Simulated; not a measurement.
# InSb: the cell at several levels of theory

The task here is to estimate one member of a computed series from the others.

The runs shown are made with an electronic-structure code. PAW datasets, plane waves, zero pressure. (Calculated; spin-unpolarised; the phase may be known or hypothetical.)

## The cell

The symmetry is P6_3mc (No. 186, hexagonal); conventional cell a = 4.549 Å, c = 7.429 Å, 33.28 Å³ an atom. Around In lie 4 Sb at 2.79 Å; around Sb lie 4 In at 2.79 Å.

The structure in full:

```
CELL_PARAMETERS angstrom
4.54903 0.00000 0.00000
-2.27451 3.93957 0.00000
0.00000 0.00000 7.42856
ATOMIC_POSITIONS crystal
In 0.33333 0.66667 0.00000
In 0.66667 0.33333 0.50000
Sb 0.33333 0.66667 0.37500
Sb 0.66667 0.33333 0.87500
```

The first run:

File input.yaml:

```yaml
crystal:
  lattice:
    - [4.549029051, 0.0, 0.0]
    - [-2.2745145255, 3.9395747207, 0.0]
    - [0.0, 0.0, 7.4285644403]
  atoms:
    - { symbol: In, position: [0.3333333333, 0.6666666667, 0.0] }
    - { symbol: In, position: [0.6666666667, 0.3333333333, 0.5] }
    - { symbol: Sb, position: [0.3333333333, 0.6666666667, 0.375] }
    - { symbol: Sb, position: [0.6666666667, 0.3333333333, 0.875] }
kpoints:
  mp_grid: { grid: [6, 6, 4] }
hamiltonian:
  xc: pbe
scf:
  occupations: { method: fermi_dirac, width: 0.02 }
relax:
  f_tol: 0.005
  cell: {}
```

Launch:

```console
> dft run input.yaml --threads 2 --pin off --max-ram 2211MiB --backend cpu --events-out ev --progress --plain --runs-dir out
```

Steps of the session up to this table: Relaxation with PBE; r2SCAN: cell and atoms; Relaxing with PBEsol; Relaxation with LDA; Relaxing with HSE06.

One of the session's tables, all rows but one given; the rest of the session is left out.

It belongs to the step «The cells side by side». 

| level | a (Å) | c (Å) | volume (Å³/atom) |
| --- | --- | --- | --- |
| PBE | 4.684 | 7.700 | 36.578 |
| r2SCAN | ? | ? | ? |
| PBEsol | 4.601 | 7.562 | 34.658 |
| LDA | 4.552 | 7.483 | 33.573 |
| HSE06 | 4.620 | 7.580 | 35.034 |

**Question.** Estimate the row for r2SCAN.

**Answer.** a (Å): 4.625; c (Å): 7.610; volume (Å³/atom): 35.239. In the column «a (Å)» it lies between HSE06 (4.620) and PBE (4.684).

The first relaxation changed the volume by +9.9 % from the start. The volume runs from LDA (least) to PBE (most), a spread of 9.0 %, or 2.9 % in length if all axes shared it alike. The meshes differ: PBE 6×6×4, r2SCAN 6×6×4, PBEsol 6×6×4, LDA 6×6×4, HSE06 6×6×2.

Wall time of the runs with 4 atoms in the input: PBE relaxation, 20 s; LDA relaxation, 21 s; PBEsol relaxation, 22 s; r2SCAN relaxation, 42 s; HSE06 relaxation, 5.4 min. They ran on 2 threads of Arm Neoverse V1. The times give a sense of scale, and aren't a controlled comparison. The hosts were shared, so the times are rough. The program was a development build.
